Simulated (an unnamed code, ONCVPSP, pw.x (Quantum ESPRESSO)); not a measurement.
**From atom to crystal: ONCV potential for C (Z = 6)**

carbon (C), optimised norm-conserving Vanderbilt (ONCV), made with ONCVPSP 4.0.1.1 (patched build) (PBE, scalar-relativistic). Core [He], reference 2s1.5 2p2.5. Waves: 2s: rc 0.95 bohr, ncon 3, nbas 7, qcut 7.1 1/bohr, 2 projectors, debl 2 Ha; 2p: rc 2.20 bohr, ncon 3, nbas 7, qcut 7 1/bohr, 2 projectors, debl 4 Ha; d scattering state at 0.24 Ha: rc 1.70 bohr, ncon 4, nbas 7, qcut 6 1/bohr, 2 projectors, debl 1.6 Ha. Local part: polynomial inside 0.60 bohr (lpopt 4, dvloc0 3 Ha). Core correction: Teter function, fcfact 5.5, rcfact 1.55.

Atomic tests: cutoffs needed: 20 Ha and 26 Ha (the cutoffs (Ha) at which the residual kinetic energy of the hardest occupied pseudo-wave falls to 1 and 0.1 mHa per electron); ghost test: no bound ghost flagged; no localised positive-energy state flagged; largest excitation error: +414 meV (all-electron minus pseudo) for 2s2 2p0, out of 4 test configurations.

Crystal test: diamond C in pw.x 7.5, no spin, 13³ k-points, Fermi–Dirac smearing 0.01 Ry, cutoffs 65/260 Ry. The reference is all-electron LAPW (unnamed code) with the same functional, mesh and smearing; V0 and B0 come from Birch–Murnaghan fits to the pressures at five volumes. Errors are pseudo minus all-electron; Δ is the rms difference of the E(V) curves that follow from these fits, minima aligned, over ±6 % about the mean V0. Mesh and smearing are coarse, so the numbers serve the comparison and aren't converged zero-temperature values; the lattice is a test structure that the element need not adopt.

All-electron: a0 = 3.572 Å (V0 = 5.69 Å³/atom), B0 = 433.5 GPa.

**Question.** How far does the potential miss the all-electron equation of state?

**Answer.** mean pressure error (GPa): -18.94; a0 (Å): 3.515; a0 error (%): -1.57; B0 error (%): -3.4; Δ (meV/atom): 24.8. The largest radius (2.20 bohr) exceeds half the bond length (1.46 bohr), so the spheres overlap, which is one possible source of error among others. This is a poor potential for the solid.

```
V (Å³/atom)  P all-electron (GPa)  P pseudo (GPa)
      5.386                 26.82            3.53
      5.527                 13.67           -7.17
      5.669                  1.97          -16.71
      5.811                 -8.43          -25.22
      5.952                -17.68          -32.80
```

**Question.** At the middle volume, how do free energy and pressure move when the wave cutoff is lowered (ecutrho kept at four times it)?

**Answer.**

```csv
cutoff (Ry),shift of F (meV/atom),shift of P (GPa)
29,+231.1,-22.30
39,+42.7,-5.62
52,+2.5,-0.54
```

The run at the middle volume (84 k-points, 7 iterations) took about 6.6 s on one core of a shared host (Neoverse-V2, 192 threads, 1485 GiB, load 30).
